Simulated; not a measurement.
A set of 12 reactions (ligand exchange), with CCSD(T)/CBS values in kJ/mol:

| reaction | ΔE |
| --- | --- |
| `C[Si](O)(O)[SiH3]` + `O[SiH3]` → `[SiH3]O[SiH3]` + `C[SiH](O)O` | -120.5 |
| `[NH2][Sn]([NH2])([F])[F]` + H–F → `[NH2][Sn]([F])([F])[F]` + NH₃ | -32.3 |
| `C=C(C)B(C)F` + `CC(=O)O` → `CB(F)OC(C)=O` + `C=CC` | -92.9 |
| `[SiH3][SiH2][NH][GeH3]` + `[OH][Cd][O][SiH3]` → `[SiH3][O][Cd][O][SiH3]` + `[SiH3][NH][GeH3]` | -106.3 |
| `OB[SiH]1SS1` + `[NH2][AlH2]` → `OB[NH][AlH2]` + `[SiH2]1SS1` | -110.5 |
| `C#[C][GeH2][CH3]` + H–F → `C#[C][GeH2][F]` + CH₄ | -64.5 |
| `FCCBS` + `O[SiH3]` → `[SiH3]OBS` + `CCF` | -117.5 |
| `[OH][Al]([OH])[SH]` + CH₃NH₂ → `C[NH][Al]([OH])[SH]` + H₂O | 44.1 |
| `FC([SiH3])[SiH2]S` + `NN[SiH3]` → `NN([SiH3])[SiH3]` + `FC[SiH2]S` | -66.8 |
| `B[Se][SiH2]C` + HCl → `B[Se][SiH2]Cl` + CH₄ | -96.2 |
| `NB[SiH2]N` + `[SH][GeH3]` → `NB[S][GeH3]` + `N[SiH3]` | -94.3 |
| `[SiH3]C1=C[SiH2]1` + `BN[SiH3]` → `BN([SiH3])[SiH3]` + `C1=C[SiH2]1` | -20.1 |

Calculated with an electronic-structure code (gas phase, PBE0-D4/def2-TZVP geometries, no zero-point term in ΔE). CCSD(T)/CBS adds triple-zeta CCSD(T) − MP2 to the extrapolated MP2 energy (def2 sets, frozen cores). This one scheme is used for every species. Functionals use def2-TZVPP. B3LYP here is the variant with VWN-RPA as its local correlation; programs differ in this. Elements past krypton have def2 core potentials. For Cd, Ge, Se, Sn outer-core shells are correlated without core-valence functions, which leaves a few kJ/mol of doubt a bond. Scalar relativity is left out up to krypton. One conformer a species, not always the lowest.

(1) Give the mean, mean absolute and largest difference (level minus CCSD(T)/CBS, kJ/mol) for: PBE-D4, r2SCAN-D4, B3LYP-D4, ωB97X-V, ωB97M-V, B2PLYP, PBE, B3LYP, CCSD/def2-TZVPP, CCSD(T)/def2-TZVPP, SCS-MP2/def2-QZVPP, HF/CBS(def2), MP2/CBS(def2), CCSD/CBS(def2). (Best estimate.)

The largest T1 diagnostic in the set is 0.016, for `[OH][Cd][O][SiH3]` (customary mark 0.02).

CCSD(T)/CBS is a level of theory with its own doubt, and the functionals carry their triple-zeta basis error, so these figures describe this set and don't rank the functionals.

## Answers

(1) The calculation gave: 
```json
{"level": "PBE-D4", "mean": "8.7", "mean absolute": "10.5", "largest": "29.9"}
{"level": "r2SCAN-D4", "mean": "0.1", "mean absolute": "5.1", "largest": "-13.7"}
{"level": "B3LYP-D4", "mean": "-1.3", "mean absolute": "4.0", "largest": "-14.1"}
{"level": "ωB97X-V", "mean": "-0.7", "mean absolute": "3.0", "largest": "-13.2"}
{"level": "ωB97M-V", "mean": "-1.7", "mean absolute": "2.9", "largest": "-9.8"}
{"level": "B2PLYP", "mean": "-3.1", "mean absolute": "5.0", "largest": "-15.2"}
{"level": "PBE", "mean": "8.3", "mean absolute": "11.2", "largest": "28.4"}
{"level": "B3LYP", "mean": "-1.8", "mean absolute": "6.2", "largest": "-20.0"}
{"level": "CCSD/def2-TZVPP", "mean": "-1.6", "mean absolute": "3.2", "largest": "-8.0"}
{"level": "CCSD(T)/def2-TZVPP", "mean": "-0.2", "mean absolute": "1.7", "largest": "3.8"}
{"level": "SCS-MP2/def2-QZVPP", "mean": "-5.2", "mean absolute": "5.6", "largest": "-14.8"}
{"level": "HF/CBS(def2)", "mean": "-15.3", "mean absolute": "17.4", "largest": "-37.2"}
{"level": "MP2/CBS(def2)", "mean": "-2.4", "mean absolute": "3.9", "largest": "-10.5"}
{"level": "CCSD/CBS(def2)", "mean": "-1.4", "mean absolute": "1.8", "largest": "-4.5"}
```

Wall-clock times of runs on species here (2 to 14 atoms): PBE-D4/def2-TZVPP single point (45 runs), 0.2 to 5.5 s each on 2 to 4 threads, plus one NVIDIA H100 GPU for 3 of the runs; B3LYP-D4/def2-TZVPP single point (45 runs), 0.25 to 7.5 s each on 2 to 4 threads, plus one NVIDIA H100 GPU for 3 of the runs; wB97X-V/def2-TZVPP single point (45 runs), 0.4 to 13 s each on 2 to 4 threads, plus one NVIDIA H100 GPU for 3 of the runs; wB97M-V/def2-TZVPP single point (45 runs), 0.55 to 18 s each on 2 to 4 threads, plus one NVIDIA H100 GPU for 3 of the runs; PBE0-D4/def2-TZVP relaxation (45 runs), 0.65 to 83 s each on 2 to 4 threads, plus one NVIDIA H100 GPU for 3 of the runs; PBE0-D4/def2-TZVP vibrational analysis (38 runs), 0.8 s to 10 min each on 2 to 4 threads, plus one NVIDIA H100 GPU for one of the runs. They ran on various AMD EPYC, Arm Neoverse and Intel Xeon processors (where recorded). Some hosts and some GPUs were shared with other jobs. The program was a development build.
